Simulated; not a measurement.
# Ordered cells of (Ga,In)N on the wurtzite lattice

Small ordered supercells, each relaxed with r2SCAN; x is the share of In. They stand for particular orderings, not for the random alloy. No spin polarisation and no zero-point or thermal terms; whether a cell exists isn't addressed.

InGaN₂ (P3m1, 4 atoms):
```
CELL_PARAMETERS angstrom
3.35939 0.00000 0.00000
-1.67969 2.90931 0.00000
0.00000 0.00000 5.50480
ATOMIC_POSITIONS crystal
Ga 0.33333 0.66667 0.00242
In 0.66667 0.33333 0.50027
N 0.33333 0.66667 0.35170
N 0.66667 0.33333 0.89561
```

InGaN₂ (P3m1, 8 atoms):
```
CELL_PARAMETERS angstrom
3.35911 0.00000 0.00000
-1.67956 2.90908 0.00000
0.00000 0.00000 11.01181
ATOMIC_POSITIONS crystal
Ga 0.33333 0.66667 0.01151
In 0.33333 0.66667 0.48986
Ga 0.66667 0.33333 0.24122
In 0.66667 0.33333 0.76024
N 0.33333 0.66667 0.18812
N 0.33333 0.66667 0.68496
N 0.66667 0.33333 0.41598
N 0.66667 0.33333 0.95811
```

InGaN₂ (Pmn2_1, 8 atoms):
```
CELL_PARAMETERS angstrom
3.34790 0.00000 0.00000
0.00000 5.89218 0.00000
0.00000 0.00000 5.40886
ATOMIC_POSITIONS crystal
Ga 0.00000 0.08041 0.00349
In 0.50000 0.59460 0.00274
Ga 0.50000 0.91959 0.50349
In 0.00000 0.40540 0.50274
N 0.00000 0.05906 0.63749
N 0.50000 0.60639 0.60628
N 0.50000 0.94094 0.13749
N 0.00000 0.39361 0.10628
```

InGaN₂ (Cm, 8 atoms):
```
CELL_PARAMETERS angstrom
6.21260 -1.67590 -0.04125
6.21260 1.67590 -0.04125
-2.76160 0.00000 5.15827
ATOMIC_POSITIONS crystal
Ga 0.99641 0.99641 0.33241
Ga 0.25492 0.25492 0.91706
N 0.81292 0.81292 0.13208
N 0.07322 0.07322 0.71624
In 0.50560 0.50560 0.83575
In 0.74581 0.74581 0.41497
N 0.31159 0.31159 0.66336
N 0.54952 0.54952 0.23814
```

d is direct, i indirect.
```json
{"cell": "InGaN2 (P3m1, 4 atoms)", "x": "0.500", "volume (Å³/atom)": "13.45", "gap, PBE (eV)": "0.35 d (Γ)", "gap, r2SCAN (eV)": "0.67 d (Γ)", "gap, HSE06 (eV)": "1.41 d (Γ)"}
{"cell": "InGaN2 (P3m1, 8 atoms)", "x": "0.500", "volume (Å³/atom)": "13.45", "gap, PBE (eV)": "0.27 d (Γ)", "gap, r2SCAN (eV)": "0.57 d (Γ)", "gap, HSE06 (eV)": "1.30 d (Γ)"}
{"cell": "InGaN2 (Pmn2_1, 8 atoms)", "x": "0.500", "volume (Å³/atom)": "13.34", "gap, PBE (eV)": "0.46 d (Γ)", "gap, r2SCAN (eV)": "0.78 d (Γ)", "gap, HSE06 (eV)": "1.54 d (Γ)"}
{"cell": "InGaN2 (Cm, 8 atoms)", "x": "0.500", "volume (Å³/atom)": "13.38", "gap, PBE (eV)": "0.49 d (Γ)", "gap, r2SCAN (eV)": "0.81 d (Γ)", "gap, HSE06 (eV)": "1.57 d (Γ)"}
```

Spin-orbit coupling is left out, which matters wherever the heavy atoms make up the band edges.

The meshes of the hybrids are coarse, so their gaps aren't converged to the digits shown.

Wall-clock times with 4 to 8 atoms in the input: PBE band structure (4 runs), 5.5 to 18 s each on 2 to 4 threads; r2SCAN single point (4 runs), 10 to 22 s each on 2 to 4 threads; PBE relaxation (4 runs), 43 to 61 s each on 2 to 4 threads; r2SCAN relaxation (4 runs), 30 to 84 s each on 2 to 4 threads; HSE06 single point (4 runs), 62 s to 2.4 min each on 2 to 4 threads, plus one NVIDIA H100 GPU for one of the runs. They ran on 2 to 4 threads of various AMD EPYC, Arm Neoverse and Intel Xeon processors, plus one NVIDIA H100 GPU for one of the runs. Launch command of the longest: `dft run input.yaml --threads 4 --pin off --max-ram 6451MiB --backend cpu --events-out ev --progress --plain --runs-dir out`. This isn't a like-for-like benchmark. The hosts were shared, so the times are rough. The program was a development build.
